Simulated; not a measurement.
**Property card of a I sheet**

The cell was found from a structure generator's guess, not taken from experiment.

Level of theory: DFT PBE, scalar-relativistic, plane waves, PAW. Cutoff 420 eV; k points 18×18×1 on the computed 1-atom cell (Γ-centred); Gaussian smearing, width 0.10 eV; no spin polarisation.

This is a two-dimensional sheet: the third axis spans vacuum and isn't periodic.

```
I
1.0
     2.28963   -2.28963    0.00000
     2.28963    2.28963    0.00000
     0.00000    0.00000   23.80000
I
1
Cartesian
  0.0000 0.0000 7.0000
```

Energies count from the standard state of I at the same level.

```json
{"Layer group": "p4/mmm (No. 61)", "In-plane cell": "a = 3.238 Å, b = 3.238 Å, γ = 90.0°", "Area per atom": "10.48 Å²", "Thickness between the outermost nuclei": "0.00 Å", "Energy over the standard state": "+0.11 eV/atom", "Band gap over mesh and path": "none (metal or semimetal)", "Density of states at the Fermi level": "0.6 states/eV per cell", "Löwdin character within 0.5 eV of the Fermi level": "I 5p 97 %", "Bader charges (e)": "I1 0.00"}
```

Levels along Γ–X–M–Γ, in eV from the Fermi level, sorted by energy at each point. Points in fractions of the primitive reciprocal vectors: Γ (0.000 0.000 0.000), X (0.000 0.500 0.000), M (0.500 0.500 0.000).
```tsv
point	k (1/Å, with 2π)	band 7	band 8	band 9	band 10	band 11
Γ	0.000	-2.91	0.88	0.88	4.45	5.42
-	0.139	-2.86	0.39	0.92	4.53	5.49
-	0.277	-2.71	-0.72	1.04	4.75	5.68
-	0.416	-2.48	-1.97	1.22	5.12	5.99
-	0.554	-3.14	-2.20	1.43	5.61	6.24
-	0.693	-4.10	-1.91	1.63	5.99	6.25
-	0.832	-4.73	-1.68	1.79	5.53	7.01
X	0.970	-4.96	-1.60	1.84	5.35	7.65
-	1.109	-4.91	-1.55	1.41	5.41	7.72
-	1.247	-4.77	-1.42	0.38	5.61	7.93
-	1.386	-4.56	-1.21	-0.82	5.93	7.07
-	1.525	-4.30	-1.97	-0.95	5.92	6.37
-	1.663	-4.04	-2.91	-0.70	5.01	6.89
-	1.802	-3.84	-3.54	-0.50	4.41	7.43
M	1.940	-3.76	-3.76	-0.43	4.20	7.71
-	2.136	-3.62	-3.61	-0.58	4.62	7.43
-	2.333	-3.20	-3.16	-0.98	5.79	7.14
-	2.529	-2.52	-2.47	-1.52	6.66	6.98
-	2.724	-2.06	-1.61	-1.56	5.76	6.52
-	2.921	-2.52	-0.56	-0.53	5.05	5.95
-	3.116	-2.81	0.42	0.44	4.61	5.55
Γ	3.312	-2.91	0.88	0.88	4.45	5.42
```

The last run used an 18×18×1 mesh for its 1-atom cell and Gaussian smearing of 0.10 eV. These runs have no spin–orbit coupling, which can matter for I. The cell is a metal run without spin; a magnetic state may lie lower. The reference form of I is held partly by dispersion forces, which this level lacks.

Cost: one of the runs behind this, the PBE single point, took 29 s on one thread of Arm Neoverse V2, with a peak memory of 0.52 GiB. Launch command: `dft run input.yaml --threads 1 --pin off --max-ram 2048MiB --backend cpu --events-out ev --progress --plain --runs-dir out`. The host was shared, so the time is rough. The program was a development build.
